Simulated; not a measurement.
The elements of this relaxed trial crystal are hidden behind letters.

```
lattice vectors (Å)
   3.8371    0.0000    0.0000
  -1.9185    3.3230    0.0000
   0.0000    0.0000    6.4314
fractional positions
X 0.6667 0.3333 0.7576
X 0.3333 0.6667 0.2424
Z 0.6667 0.3333 0.3805
Z 0.3333 0.6667 0.6195
Z 0.0000 0.0000 0.0000
```

All numbers below come from DFT PBE, scalar-relativistic, plane waves, PAW. Cutoff 420 eV, Γ-centred 12×12×6 mesh (5-atom cell), Gaussian smearing of 0.10 eV, no spin polarisation.

```
Space group                                : P-3m1 (No. 164)
Conventional cell                          : a = 3.837 Å, c = 6.431 Å
Volume per atom                            : 16.40 Å³
Density                                    : 5.69 g/cm³
Energy over the elements                   : −0.47 eV/atom
Gap on the 12×12×6 mesh of the 5-atom cell : 0 eV (a metal)
```

Energies are uncorrected and count from the elements' standard states at the same level.

Problem. X is a lanthanide and Z is an s-block element of period 1. Which elements are they?

Solution. X = La, Z = H, so the formula is La2H3, here in the La2O3 (A sesquioxide) type. Density times volume gives a mean mass of 5.69 × 16.40/1.6605 = 56.2 u per atom, and this set has 56.2 u. Among the elements that the hints allow, only these give it. Around La lie 4 H at 2.39–2.43 Å and 3 H at 2.71 Å; H on a site of symmetry 3m has 4 La at 2.39–2.43 Å and 3 H at 2.70 Å; H on a site of symmetry -3m has 6 La at 2.71 Å.

The cell is a metal run without spin; a magnetic state may lie lower. A later test with randomly moved atoms came back to the same energy, though modes that don't fit the test's cell weren't probed.

Wall times with 5 atoms in the input, where recorded: PBE single point, 2.6 s; PBE cell relaxation, 22 s. They ran on one thread of Arm Neoverse V1. Launch command: `dft run input.yaml --threads 1 --pin off --max-ram 3072MiB --backend cpu --events-out ev --progress --plain --runs-dir out`. The times give a sense of scale, and aren't a controlled comparison. The hosts were shared, so the times are rough. The program was a development build.
